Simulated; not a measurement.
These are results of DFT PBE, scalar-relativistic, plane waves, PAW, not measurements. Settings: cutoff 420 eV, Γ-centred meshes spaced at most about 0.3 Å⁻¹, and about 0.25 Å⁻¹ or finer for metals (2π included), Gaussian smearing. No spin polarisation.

These are static total energies at zero pressure.

Two relaxed structures of Na6TeP2:

A.

```yaml
crystal:
  lattice:
    - [0.00000, 5.45212, 5.45212]
    - [5.45212, 0.00000, 5.45212]
    - [5.45212, 5.45212, 0.00000]
  atoms:
    - { symbol: Na, position: [0.00000, 0.00000, 0.50000] }
    - { symbol: Na, position: [0.50000, 0.50000, 0.00000] }
    - { symbol: Na, position: [0.00000, 0.50000, 0.00000] }
    - { symbol: Na, position: [0.50000, 0.00000, 0.00000] }
    - { symbol: Na, position: [0.50000, 0.00000, 0.50000] }
    - { symbol: Na, position: [0.00000, 0.50000, 0.50000] }
    - { symbol: Te, position: [0.50000, 0.50000, 0.50000] }
    - { symbol: P, position: [0.75000, 0.75000, 0.75000] }
    - { symbol: P, position: [0.25000, 0.25000, 0.25000] }
```

B.

```yaml
crystal:
  lattice:
    - [5.92159, 0.00000, 0.00000]
    - [0.00000, 5.92159, 0.00000]
    - [0.00000, 0.00000, 7.51015]
  atoms:
    - { symbol: Na, position: [0.00000, 0.50000, 0.19533] }
    - { symbol: Na, position: [0.50000, 0.00000, 0.19533] }
    - { symbol: Na, position: [0.00000, 0.50000, 0.80467] }
    - { symbol: Na, position: [0.50000, 0.00000, 0.80467] }
    - { symbol: Na, position: [0.50000, 0.50000, 0.50000] }
    - { symbol: Na, position: [0.00000, 0.00000, 0.50000] }
    - { symbol: Te, position: [0.00000, 0.00000, 0.00000] }
    - { symbol: P, position: [0.50000, 0.50000, 0.13827] }
    - { symbol: P, position: [0.50000, 0.50000, 0.86173] }
```

**Question.** Which is lower in energy, and by how much?

**Answer.** B is lower, by 88 meV/atom. A has space group Fm-3m (No. 225), 36.0 Å³/atom and no gap on its mesh; B has space group P4/mmm (No. 123), 29.3 Å³/atom and no gap. Counting P or Te atoms around Na (for each partner element, those within 1.25 times its shortest distance or 1.15 times the sum of covalent radii, where it is the nearest in units of that sum or under 1.3; a plus sign parts groups by distance over the sum of covalent radii; the shortest distance is added where it exceeds 1.18 times the sum of covalent radii; a slash parts the counts of unlike sites), A has Na 2+2 and B has Na 2/2 from 3.8 Å/4. B holds P–P pairs (shortest 2.08 Å); in A the shortest P–P distance is 5.45 Å. The denser one is the lower, and pressure would at first widen the difference. In A, around Na lie 2 P at 2.73 Å, 2 Te at 3.86 Å and 8 Na at 3.86 Å; Te has 12 Na at 3.86 Å; P is surrounded by 6 Na at 2.73 Å. In B, Na on a site of symmetry 2mm is surrounded by 1 Na at 2.93 Å, 2 P at 2.99 Å, 2 Te at 3.30 Å and 4 Na at 3.74 Å; Te has 8 Na at 3.30 Å and 2 Na at 3.76 Å; P has 1 P at 2.08 Å, 1 Na at 2.72 Å and 4 Na at 2.99 Å; 2 more sites not described. Both come from invented guesses.

Spin–orbit coupling, which can matter for Te, is left out. Cells relaxed within their symmetry can be saddle points.
